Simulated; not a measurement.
Method: DFT PBE, scalar-relativistic, plane waves, PAW, and for the lanthanide a 4f-in-core norm-conserving potential. The screen uses 660 eV, coarse Γ-centred meshes (up to 0.6 Å⁻¹ on the start cell), Gaussian smearing of 0.2 eV, tolerances of 0.08 eV/Å and 0.8 GPa and 16 steps at most, with the symmetry of each start kept. No spin polarisation. Energies are free energies per atom, good to about 0.1 eV/atom between metallic cells, end volumes are rough, and groups of ends are read at 0.1 Å.

Two trial cells of Nd2H3, not yet relaxed:

A.

```yaml
crystal:
  lattice:
    - [3.38506, 1.95437, 4.16673]
    - [-3.38506, 1.95437, 4.16673]
    - [0.00000, -3.90874, 4.16673]
  atoms:
    - { symbol: Nd, position: [0.14630, 0.46854, 0.14630] }
    - { symbol: Nd, position: [0.14630, 0.14630, 0.46854] }
    - { symbol: Nd, position: [0.46854, 0.14630, 0.14630] }
    - { symbol: Nd, position: [0.60576, 0.60576, 0.60576] }
    - { symbol: H, position: [0.42650, 0.79977, 0.02309] }
    - { symbol: H, position: [0.02309, 0.42650, 0.79977] }
    - { symbol: H, position: [0.79977, 0.02309, 0.42650] }
    - { symbol: H, position: [0.02309, 0.79977, 0.42650] }
    - { symbol: H, position: [0.79977, 0.42650, 0.02309] }
    - { symbol: H, position: [0.42650, 0.02309, 0.79977] }
```

B.

```yaml
crystal:
  lattice:
    - [3.11742, -3.65235, 0.00000]
    - [3.11742, 3.65235, 0.00000]
    - [0.00000, 0.00000, 8.21753]
  atoms:
    - { symbol: Nd, position: [0.50000, 0.50000, 0.21184] }
    - { symbol: Nd, position: [0.50000, 0.50000, 0.78816] }
    - { symbol: Nd, position: [0.74094, 0.74094, 0.50000] }
    - { symbol: Nd, position: [0.25906, 0.25906, 0.50000] }
    - { symbol: H, position: [0.00000, 0.00000, 0.00000] }
    - { symbol: H, position: [0.71629, 0.28371, 0.50000] }
    - { symbol: H, position: [0.28371, 0.71629, 0.50000] }
    - { symbol: H, position: [0.00000, 0.00000, 0.75237] }
    - { symbol: H, position: [0.00000, 0.00000, 0.24763] }
    - { symbol: H, position: [0.50000, 0.50000, 0.00000] }
```

Task: Compare their energies before and after the relaxation.

Result: As given, B is lower by 1.01 eV/atom. Relaxed, A is lower by 0.41 eV/atom, so the order turns round. A goes from R3m at 16.5 Å³/atom to R3m at 18.1 Å³/atom and gains 1.91 eV/atom. B goes from Cmmm at 18.7 Å³/atom to Cmmm at 19.7 Å³/atom and gains 0.49 eV/atom. The closest pair in A goes from H–H at 1.51 Å to Nd–H at 2.24 Å. The closest pair in B goes from Nd–H at 1.74 Å to Nd–H at 2.03 Å. At the end: counting H atoms around Nd (those within 1.25 times the shortest such distance or 1.15 times the sum of covalent radii, 1.27 where that leaves under three; a plus sign parts nearer from farther groups; a slash parts the counts of unlike sites), A has Nd 4/6 and B has Nd 1+4/6. The lowest end among all the guesses of this search lies 0.29 eV/atom under the better of the two.

With hydrogen, zero-point motion can shift such differences by 10 meV/atom or more.

The lanthanide is trivalent by construction, without f bands, f moments or other valences.

Of two of the runs behind this (PBE cell relaxation; inputs of 10 atoms), the shorter took 86 s of wall time and the longer 1.7 min, on one thread of Arm Neoverse V1. Launch command: `dft run input.yaml --threads 1 --pin off --max-ram 2816MiB --backend cpu --events-out ev --progress --plain --runs-dir out`. The hosts were shared with other jobs. The program was a development build.
